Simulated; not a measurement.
CuO: from a first guess to the relaxed zincblende type

First guess:

```xyz
2
Lattice="0.0000 2.2323 2.2323 2.2323 0.0000 2.2323 2.2323 2.2323 0.0000" Properties=species:S:1:pos:R:3 pbc="T T T"
Cu    0.0000    0.0000    0.0000
O     1.1161    1.1161    1.1161
```

The calculation used DFT, PBE, PAW with the program's default frozen-core files, scalar-relativistic.

Cell and atoms relax within the symmetry of the start on a 16×16×16 k mesh with 0.05 eV Fermi–Dirac smearing.

The start is built from a prototype, known or not as a phase of this compound; the cutoff is 420 eV.

Problem. What is the pressure of the first guess?

Solution. 5.95 GPa.

Problem. What does it relax to?

Solution. a = 4.524 Å, b = 4.524 Å, c = 4.524 Å, α = 90.00°, β = 90.00°, γ = 90.00° (conventional cell), 11.57 Å³ per atom:
Space group F-43m (No. 216). a = 4.524 Å, b = 4.524 Å, c = 4.524 Å, α = 90.00°, β = 90.00°, γ = 90.00°
```csv
atom,site,symmetry,x,y,z
Cu,4a,-43m,0.0000,0.0000,0.0000
O,4d,-43m,0.2500,0.2500,0.7500
```

Problem. How much energy does the relaxation release?

Solution. 8 meV/atom.

Timing: the run behind this (2 atoms in its input) took 32 s of wall time on one thread of AMD EPYC 7R43 (Zen 3), with a peak memory of 0.43 GiB. The command was `dft run input.yaml --threads 1 --pin off --max-ram 2048MiB --backend cpu --events-out ev --progress --plain --runs-dir out`. The host was shared, and the program was a development build.
